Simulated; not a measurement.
Method: DFT PBE, scalar-relativistic, plane waves, PAW. All cells share a 420 eV cutoff and Γ-centred k meshes spaced at most about 0.3 Å⁻¹ (about 0.25 or finer for metals, 2π included). No spin polarisation.

These are static total energies at zero pressure.

Two relaxed structures of ScS₄:

A.

```
Sc S
1.0
     5.56809    0.00000    0.00000
     0.00000    5.56809    0.00000
     0.00000    0.00000    7.17491
Sc S
2 8
Direct
  0.50000 0.50000 0.00000
  0.00000 0.00000 0.00000
  0.86904 0.36904 0.22091
  0.13096 0.63096 0.22091
  0.86904 0.63096 0.77909
  0.13096 0.36904 0.77909
  0.63096 0.13096 0.77909
  0.36904 0.86904 0.77909
  0.36904 0.13096 0.22091
  0.63096 0.86904 0.22091
```

B.

```
Sc S
1.0
     7.20561    0.00000    0.00000
     0.00000    7.20561    0.00000
     0.00000    0.00000    6.78236
Sc S
2 8
Direct
  0.00000 0.00000 0.75000
  0.00000 0.00000 0.25000
  0.72899 0.93186 0.00000
  0.93186 0.72899 0.00000
  0.06814 0.72899 0.50000
  0.27101 0.93186 0.50000
  0.93186 0.27101 0.50000
  0.72899 0.06814 0.50000
  0.27101 0.06814 0.00000
  0.06814 0.27101 0.00000
```

Question: Which is lower in energy, and by how much?

Answer: A is lower, by 6 meV/atom. A has space group P4/nbm (No. 125), 22.2 Å³/atom and no gap on its mesh; B has space group P4_2/mcm (No. 132), 35.2 Å³/atom and no gap. A and B both hold S–S pairs. In A, around Sc lie 8 S at 2.70 Å; S has 1 S at 2.06 Å and 2 Sc at 2.70 Å. In B, around Sc lie 8 S at 2.63 Å and 2 Sc at 3.39 Å; S is surrounded by 1 S at 2.07 Å and 2 Sc at 2.63 Å. Both come from invented guesses.

For metals, differences of a few meV/atom aren't resolved. Weakly bound directions are ill-defined at this level, which has no dispersion term (P4/nbm, P4_2/mcm), and this can change margins and order among such cells. Cells relaxed within their symmetry can be saddle points.
